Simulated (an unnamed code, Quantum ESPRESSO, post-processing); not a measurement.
# Gate doping of honeycomb SiC, 1 layer, part 4 of 7

Aim: where the induced charge goes and how the bands change when honeycomb SiC, 1 layer is doped by a gate.

Quantum ESPRESSO 7.5; plane-wave DFT, PBE, GBRV ultrasoft pseudopotentials; geometry by the unnamed code with PAW datasets.

So far. Step 3 (Self-consistent run: neutral sheet, no gate): The run needed 17 iterations to bring the estimated error under 1e-07 Ry. Step 6 (Bands along a path: neutral sheet, no gate): Along this path the valence top lies at K and the conduction bottom at M.

## (7) Ground state: charge -0.0166 e against a gate

gate = .true. adds a charged plate at zgate that balances tot_charge; a barrier (block_1 to block_2, block_height) keeps the electrons off it, and dipfield leaves the far side free of field. Negative tot_charge adds electrons. The total energies that the log prints beside a gate are not used here.

Contents of g1.in:

```
&control
  prefix = 'g1'
  outdir = './out'
  pseudo_dir = './pseudo'
  calculation = 'scf'
  tprnfor = .true.
  tefield = .true.
  dipfield = .true.
  gate = .true.
/
&system
  ibrav = 0
  nat = 2
  ntyp = 2
  ecutwfc = 40
  ecutrho = 200
  occupations = 'smearing'
  smearing = 'fd'
  degauss = 0.004
  edir = 3
  emaxpos = 0.251636
  eopreg = 0.01
  eamp = 0.0
  zgate = 0.263636
  block = .true.
  block_1 = 0.172727
  block_2 = 0.354545
  block_height = 2.0
  tot_charge = -0.0166
  nbnd = 10
/
&electrons
  conv_thr = 1e-07
  mixing_beta = 0.4
  electron_maxstep = 120
  mixing_mode = 'local-TF'
  startingpot = 'file'
/
ATOMIC_SPECIES
  C   12.0110  c_pbe_v1.2.uspp.F.UPF
  Si  28.0850  si_pbe_v1.uspp.F.UPF
CELL_PARAMETERS angstrom
  3.09662402706188 0.00000000000000 -0.00000000000000
  -1.54831201353094 2.68175507340486 0.00000000000000
  -0.00000000000000 0.00000000000000 22.00000000000000
ATOMIC_POSITIONS crystal
  C   0.666666666667 0.333333333333 0.500000495141
  Si  0.333333333333 0.666666666667 0.499999504859
K_POINTS automatic
  12 12 1 0 0 0
```

On the command line:

```console
$ cp -r out/g0.save out/g1.save
$ OMP_NUM_THREADS=1 mpirun -n 2 pw.x -nk 2 -in g1.in > g1.out
```

The program printed:

```text
[banner, memory and clock lines left out]
Program PWSCF v.7.5 starts
[citation notice left out]

[...]
Message from routine setup:
[...]
bravais-lattice index     =            0
     lattice parameter (alat)  =       5.8518  a.u.
     unit-cell volume          =    1232.8972 (a.u.)^3
     number of atoms/cell      =            2
     number of atomic types    =            2
     number of electrons       =         8.02
     number of Kohn-Sham states=           10
     kinetic-energy cutoff     =      40.0000  Ry
     charge density cutoff     =     200.0000  Ry
     scf convergence threshold =      1.0E-07
     mixing beta               =       0.4000
     number of iterations used =            8  local-TF  mixing
     Exchange-correlation= SLA  PW   PBE  PBE
                           (   1   4   3   4   0   0   0)

[...]
PseudoPot. # 1 for C  read from file:
     ./pseudo/c_pbe_v1.2.uspp.F.UPF
     Pseudo is Ultrasoft + core correction, Zval =  4.0
     Generated by new atomic code, or converted to UPF format
     Using radial grid of  721 points,  4 beta functions with:
                l(1) =   0
                l(2) =   0
                l(3) =   1
                l(4) =   1
     Q(r) pseudized with  8 coefficients,  rinner =    1.100   1.100   1.100

     PseudoPot. # 2 for Si read from file:
     ./pseudo/si_pbe_v1.uspp.F.UPF
     Pseudo is Ultrasoft + core correction, Zval =  4.0
     Generated by new atomic code, or converted to UPF format
     Using radial grid of  899 points,  6 beta functions with:
                l(1) =   0
                l(2) =   0
                l(3) =   1
                l(4) =   1
                l(5) =   2
                l(6) =   2
     Q(r) pseudized with  8 coefficients,  rinner =    0.900   0.900   0.900
                                                       0.900   0.900

     atomic species   valence    mass     pseudopotential
     C                 4.00    12.01100     C ( 1.00)
     Si                4.00    28.08500     Si( 1.00)

      6 Sym. Ops. (no inversion) found

                                    s                        frac. trans.

      isym =  1     identity

 cryst.   s( 1) = (     1          0          0      )
                  (     0          1          0      )
                  (     0          0          1      )

 cart.    s( 1) = (  1.0000000  0.0000000  0.0000000 )
                  (  0.0000000  1.0000000  0.0000000 )
                  (  0.0000000  0.0000000  1.0000000 )

      isym =  2     120 deg rotation - cryst. axis [0,0,1]

 cryst.   s( 2) = (     0          1          0      )
                  (    -1         -1          0      )
                  (     0          0          1      )

 cart.    s( 2) = ( -0.5000000 -0.8660254  0.0000000 )
                  (  0.8660254 -0.5000000  0.0000000 )
                  (  0.0000000  0.0000000  1.0000000 )

      isym =  3     120 deg rotation - cryst. axis [0,0,-1]

 cryst.   s( 3) = (    -1         -1          0      )
                  (     1          0          0      )
                  (     0          0          1      )

 cart.    s( 3) = ( -0.5000000  0.8660254  0.0000000 )
                  ( -0.8660254 -0.5000000  0.0000000 )
                  (  0.0000000  0.0000000  1.0000000 )

      isym =  4     inv. 180 deg rotation - cart. axis [1,0,0]

 cryst.   s( 4) = (    -1          0          0      )
                  (     1          1          0      )
                  (     0          0          1      )

 cart.    s( 4) = ( -1.0000000  0.0000000  0.0000000 )
                  (  0.0000000  1.0000000  0.0000000 )
                  (  0.0000000  0.0000000  1.0000000 )

      isym =  5     inv. 180 deg rotation - cryst. axis [0,1,0]

 cryst.   s( 5) = (     1          1          0      )
                  (     0         -1          0      )
                  (     0          0          1      )

 cart.    s( 5) = (  0.5000000  0.8660254  0.0000000 )
                  (  0.8660254 -0.5000000  0.0000000 )
                  (  0.0000000  0.0000000  1.0000000 )

      isym =  6     inv. 180 deg rotation - cryst. axis [1,1,0]

 cryst.   s( 6) = (     0         -1          0      )
                  (    -1          0          0      )
                  (     0          0          1      )

 cart.    s( 6) = (  0.5000000 -0.8660254  0.0000000 )
                  ( -0.8660254 -0.5000000  0.0000000 )
                  (  0.0000000  0.0000000  1.0000000 )

[...]
number of k points=    19  Fermi-Dirac smearing, width (Ry)=  0.0040
[...]
Dense  grid:    58861 G-vectors     FFT dimensions: (  27,  27, 192)

     Smooth grid:    42161 G-vectors     FFT dimensions: (  24,  24, 180)

     Adding charged plate to compensate the charge of the system - add_gatefield
     see PRB 89, 245406 (2014), works only for 2D systems perpendicular to z
                                i.e. 3rd lattice vector is (0,0,c)

        prefactor of the potential in [Ha a.u.]:    -0.003517
               position of the gate within cell:     0.26364
         ion-gate + gate-gate contribution to the total energy:    -0.421463
                         gate-gate contribution:     0.000405

        Adding potential to prevent charge spilling into region of the gate
        Potential is linearly increased and decreased within the first/last eopreg of block_size
[...]
------------------
     c_bands:  1 eigenvalues not converged
[...]
negative rho (up, down):  1.449E-03 0.000E+00

[...]
Dipole               -0.1196 Ry au,         -0.3040 Debye
[...]
total energy              =     -21.43464986 Ry
     estimated scf accuracy    <       0.00001405 Ry

     iteration #  5     ecut=    40.00 Ry     beta= 0.40
[...]
[...]
------------------
     c_bands:  1 eigenvalues not converged
[...]
negative rho (up, down):  1.130E-03 0.000E+00

[...]
Dipole               -0.1184 Ry au,         -0.3008 Debye
[...]
total energy              =     -21.43464518 Ry
     estimated scf accuracy    <       0.00000700 Ry

     iteration #  6     ecut=    40.00 Ry     beta= 0.40
[...]
[...]
------------------
[...]
negative rho (up, down):  1.009E-03 0.000E+00

[...]
Dipole               -0.1196 Ry au,         -0.3040 Debye
[...]
total energy              =     -21.43464360 Ry
     estimated scf accuracy    <       0.00000305 Ry

     iteration #  7     ecut=    40.00 Ry     beta= 0.40
[...]
[...]
------------------
[...]
negative rho (up, down):  8.298E-04 0.000E+00

[...]
Dipole               -0.1251 Ry au,         -0.3179 Debye
[...]
total energy              =     -21.43464161 Ry
     estimated scf accuracy    <       0.00000188 Ry

     iteration #  8     ecut=    40.00 Ry     beta= 0.40
[...]
[...]
------------------
[...]
negative rho (up, down):  7.652E-04 0.000E+00

[...]
Dipole               -0.1273 Ry au,         -0.3235 Debye
[...]
total energy              =     -21.43464171 Ry
     estimated scf accuracy    <       0.00000042 Ry

     iteration #  9     ecut=    40.00 Ry     beta= 0.40
[...]
[...]
------------------
[...]
negative rho (up, down):  7.450E-04 0.000E+00

[...]
Dipole               -0.1281 Ry au,         -0.3257 Debye
[...]
total energy              =     -21.43464161 Ry
     estimated scf accuracy    <       0.00000042 Ry

     iteration # 10     ecut=    40.00 Ry     beta= 0.40
[...]
[...]
------------------
[...]
negative rho (up, down):  7.039E-04 0.000E+00

[...]
Dipole               -0.1286 Ry au,         -0.3268 Debye
[...]
End of self-consistent calculation

          k = 0.0000 0.0000 0.0000 (  5213 PWs)   bands (ev):

   -16.9282  -7.0320  -4.5854  -4.5854  -0.0753   1.4744   1.9182   2.6764
     3.6433   3.9965

     occupation numbers
     1.0000   1.0000   1.0000   1.0000   0.0000   0.0000   0.0000   0.0000
     0.0000   0.0000

          k = 0.0000 0.0962 0.0000 (  5219 PWs)   bands (ev):

   -16.8141  -6.9123  -5.0859  -4.7211   0.1186   1.6221   2.0612   2.8030
     3.6932   3.9071

     occupation numbers
     1.0000   1.0000   1.0000   1.0000   0.0000   0.0000   0.0000   0.0000
     0.0000   0.0000

[...]
the Fermi energy is    -0.8129 ev

!    total energy              =     -21.43464174 Ry
     estimated scf accuracy    <       0.00000008 Ry
     smearing contrib. (-TS)   =      -0.00022886 Ry
     internal energy E=F+TS    =     -21.43441288 Ry

     The total energy is F=E-TS. E is the sum of the following terms:
     one-electron contribution =    -154.02367374 Ry
     hartree contribution      =      78.49283652 Ry
     xc contribution           =      -7.96402020 Ry
     ewald contribution        =      62.48173857 Ry
     electric field correction =       0.00016851 Ry
     gate field correction     =      -0.42146253 Ry

     convergence has been achieved in  10 iterations

     negative rho (up, down):  7.039E-04 0.000E+00

     Forces acting on atoms (cartesian axes, Ry/au):

     atom    1 type  1   force =     0.00000000    0.00000000   -0.00206139
     atom    2 type  2   force =     0.00000000    0.00000000    0.00206139
     The non-local contrib.  to forces
     atom    1 type  1   force =     0.00000000    0.00000000   -0.00825619
     atom    2 type  2   force =     0.00000000   -0.00000000    0.00318170
     The ionic contribution  to forces
     atom    1 type  1   force =    -0.00000000    0.00000000    0.00013878
     atom    2 type  2   force =     0.00000000   -0.00000000   -0.00013878
     The local contribution  to forces
     atom    1 type  1   force =    -0.00000000    0.00000000   -0.01865502
     atom    2 type  2   force =    -0.00000000    0.00000000   -0.02552093
     The core correction contribution to forces
     atom    1 type  1   force =     0.00000000   -0.00000000    0.00006319
     atom    2 type  2   force =    -0.00000000    0.00000000   -0.00022937
     The Hubbard contrib.    to forces
     atom    1 type  1   force =     0.00000000    0.00000000    0.00000000
     atom    2 type  2   force =     0.00000000    0.00000000    0.00000000
     The SCF correction term to forces
     atom    1 type  1   force =    -0.00000001    0.00000001   -0.00030069
     atom    2 type  2   force =    -0.00000000    0.00000001   -0.00017984

     Gate contribution to forces:
     atom    1 type  1   force =     0.00000000    0.00000000    0.01483565
     atom    2 type  2   force =     0.00000000    0.00000000    0.01483570

     Total force =     0.002915     Total SCF correction =     0.000350
     SCF correction compared to forces is large: reduce conv_thr to get better values

[...]
```

This step gave:

| Item | Value |
| --- | --- |
| Fermi energy | -0.8129 eV |

The run needed 10 iterations to bring the estimated error under 1e-07 Ry.

## (8) Valence density

Contents of g1.rho.in:

```
&inputpp
  prefix = 'g1'
  outdir = './out'
  filplot = 'g1.rho.dat'
  plot_num = 0
/
```

On the command line:

```console
$ OMP_NUM_THREADS=1 mpirun -n 2 pp.x -in g1.rho.in > g1.rho.out
```

This step gave:

```
electrons by integration : 8.017 e
```

The density integrates to 8.017 electrons, as the 8.02 of the input ask.

## (9) Potential by pp.x

The potential should show the barrier, the kink at the plate, the step of the dipole correction and a flat far side.

Contents of g1.pot.in:

```
&inputpp
  prefix = 'g1'
  outdir = './out'
  filplot = 'g1.pot.dat'
  plot_num = 11
/
```

On the command line:

```console
$ OMP_NUM_THREADS=1 mpirun -n 2 pp.x -in g1.pot.in > g1.pot.out
```

The program printed:

```text
[banner, memory and clock lines left out]
Program POST-PROC v.7.5 starts
[citation notice left out]

[...]
./out/g1.save/

[...]
negative rho (up, down):  7.039E-04 0.000E+00

     Adding external electric field

     Computed dipole along edir(3) :
        Dipole               -0.1286 Ry au,         -0.3268 Debye
        Dipole field         -0.0013 Ry au,

        Potential amp.        0.1079 Ry
        Total length         41.1582 bohr

     Calling punch_plot, plot_num =  11

     Adding external electric field

     Computed dipole along edir(3) :
        Dipole               -0.1286 Ry au,         -0.3268 Debye
        Dipole field         -0.0013 Ry au,

        Potential amp.        0.1079 Ry
        Total length         41.1582 bohr

     Writing data to file  g1.pot.dat
     Message from routine chdens:
     namelist plot not found or invalid, exiting
```

Electrostatic potential energy of an electron, with the sawtooth; zero at the Fermi level. The potential energy, planar mean by z:

```tsv
z (Å)	potential energy, planar mean (eV)
0.0	2.62
0.5	2.62
1.0	2.62
1.5	2.62
2.0	2.62
2.5	2.62
3.0	2.62
3.5	2.62
4.0	27.4
4.5	29.8
5.0	29.8
5.5	29.8
6.0	28.4
6.5	28.6
7.0	28.8
7.5	29.0
8.0	1.93
8.5	2.08
9.0	2.12
9.5	1.64
10.0	-0.970
10.5	-11.2
11.0	-23.0
11.5	-11.2
12.0	-0.920
12.5	1.79
13.0	2.43
13.5	2.57
14.0	2.61
14.5	2.61
15.0	2.62
15.5	2.62
16.0	2.62
16.5	2.62
17.0	2.62
17.5	2.62
18.0	2.62
18.5	2.62
19.0	2.62
19.5	2.62
20.0	2.62
20.5	2.62
21.0	2.62
21.5	2.62
```

## (10) Induced charge

Table of planar mean by z:

```tsv
z (Å)	planar mean (e/Å³)
5.0	-5.0e-8
5.5	-2.3e-7
6.0	-1.1e-6
6.5	-5.0e-6
7.0	-2.2e-5
7.5	-7.5e-5
8.0	-6.6e-5
8.5	9.6e-5
9.0	5.1e-4
9.5	0.00129
10.0	0.00181
10.5	4.7e-4
11.0	-2.4e-4
11.5	9.7e-5
12.0	1.5e-4
12.5	3.0e-5
13.0	-3.4e-6
13.5	-4.2e-6
14.0	-1.8e-6
14.5	-5.8e-7
15.0	-1.3e-7
```

Running integral, electrons below z against z:

```tsv
z (Å)	running integral, electrons below z (e/Å²)
5.5	-9.2e-8
6.0	-4.3e-7
6.5	-1.9e-6
7.0	-8.6e-6
7.5	-3.4e-5
8.0	-7.6e-5
8.5	-6.6e-5
9.0	9.6e-5
9.5	5.8e-4
10.0	0.00142
10.5	0.00200
11.0	0.00189
11.5	0.00188
12.0	0.00197
12.5	0.00200
13.0	0.00200
13.5	0.00200
14.0	0.00200
14.5	0.00200
15.0	0.00200
15.5	0.00200
16.0	0.00200
16.5	0.00200
17.0	0.00200
17.5	0.00200
18.0	0.00200
18.5	0.00200
19.0	0.00200
19.5	0.00200
20.0	0.00200
20.5	0.00200
21.0	0.00200
21.5	0.00200
```

## (11) Ground state: charge -0.0499 e against a gate

g2.in, as its differences from the input of step 7:

```diff
@@ -1,3 +1,3 @@
 &control
-  prefix = 'g1'
+  prefix = 'g2'
   outdir = './out'
@@ -28,3 +28,3 @@
   block_height = 2.0
-  tot_charge = -0.0166
+  tot_charge = -0.0499
   nbnd = 10
```

On the command line:

```console
$ cp -r out/g1.save out/g2.save
$ OMP_NUM_THREADS=1 mpirun -n 2 pw.x -nk 2 -in g2.in > g2.out
```

The program printed:

```text
[banner, memory and clock lines left out]
Program PWSCF v.7.5 starts
[...]
Message from routine setup:
[...]
number of electrons       =         8.05
     number of Kohn-Sham states=           10
     kinetic-energy cutoff     =      40.0000  Ry
     charge density cutoff     =     200.0000  Ry
[...]
number of k points=    19  Fermi-Dirac smearing, width (Ry)=  0.0040
[...]
Dense  grid:    58861 G-vectors     FFT dimensions: (  27,  27, 192)
[...]
The initial density is read from file :
[...]
negative rho (up, down):  7.068E-04 0.000E+00
[...]
Starting wfcs are    8 randomized atomic wfcs +    2 random wfcs
[...]
negative rho (up, down):  1.417E-03 0.000E+00
[...]
estimated scf accuracy    <       0.00917323 Ry
[...]
negative rho (up, down):  3.983E-03 0.000E+00
[...]
estimated scf accuracy    <       0.00458566 Ry
[...]
negative rho (up, down):  4.288E-03 0.000E+00
[...]
estimated scf accuracy    <       0.00034322 Ry
[...]
negative rho (up, down):  3.624E-03 0.000E+00
[...]
estimated scf accuracy    <       0.00008140 Ry
[...]
negative rho (up, down):  2.661E-03 0.000E+00
[...]
estimated scf accuracy    <       0.00004650 Ry
[...]
negative rho (up, down):  1.563E-03 0.000E+00
[...]
estimated scf accuracy    <       0.00003012 Ry
[...]
negative rho (up, down):  1.241E-03 0.000E+00
[...]
estimated scf accuracy    <       0.00001132 Ry
[...]
negative rho (up, down):  9.750E-04 0.000E+00
[...]
estimated scf accuracy    <       0.00000476 Ry
[...]
negative rho (up, down):  8.332E-04 0.000E+00
[...]
estimated scf accuracy    <       0.00000052 Ry
[...]
negative rho (up, down):  6.990E-04 0.000E+00
[...]
Total length         41.1582 bohr
[...]
estimated scf accuracy    <       0.00000061 Ry
[...]
negative rho (up, down):  7.016E-04 0.000E+00
[...]
Computed dipole along edir(3) :
[...]
Dipole               -0.3680 Ry au,         -0.9354 Debye
        Dipole field         -0.0038 Ry au,
        Potential amp.        0.3088 Ry
        Total length         41.1582 bohr
[...]
the Fermi energy is    -0.5624 ev
!    total energy              =     -22.21297182 Ry
     estimated scf accuracy    <       0.00000005 Ry
     smearing contrib. (-TS)   =      -0.00047347 Ry
     internal energy E=F+TS    =     -22.21249835 Ry
[...]
one-electron contribution =    -154.44134942 Ry
     hartree contribution      =      78.98724300 Ry
     xc contribution           =      -7.97946335 Ry
     ewald contribution        =      62.48173857 Ry
     electric field correction =       0.00138051 Ry
     gate field correction     =      -1.26204766 Ry
     convergence has been achieved in  11 iterations
     negative rho (up, down):  7.016E-04 0.000E+00
[...]
Total force =     0.006572     Total SCF correction =     0.000040
[...]
```

Read from the output:

```
Fermi energy : -0.5624 eV
```

## (12) Density by pp.x

Contents of g2.rho.in:

```
&inputpp
  prefix = 'g2'
  outdir = './out'
  filplot = 'g2.rho.dat'
  plot_num = 0
/
```

On the command line:

```console
$ OMP_NUM_THREADS=1 mpirun -n 2 pp.x -in g2.rho.in > g2.rho.out
```

This step gave:

```
electrons by integration : 8.050 e
```

## (13) Electrostatic potential

The vacuum level is read from the electrostatic potential (plot_num = 11), averaged over planes.

Contents of g2.pot.in:

```
&inputpp
  prefix = 'g2'
  outdir = './out'
  filplot = 'g2.pot.dat'
  plot_num = 11
/
```

On the command line:

```console
$ OMP_NUM_THREADS=1 mpirun -n 2 pp.x -in g2.pot.in > g2.pot.out
```

[end of part 4 of 7]

[Logs are printed without paths, hosts, clocks, repeated set-up lines and the standing remarks that a program may print on its own settings, such as how far it seeks lower states.]

[Hosts, paths, dates, database ids (printed as entryN), source tags and the programs' standing remarks are cut or masked in the printed files.]

[Maps of the electrostatic potential energy from the unnamed code leave out the sawtooth potential of an applied field or a dipole correction, so their vacuum need not be flat; planar profiles and work functions include it.]
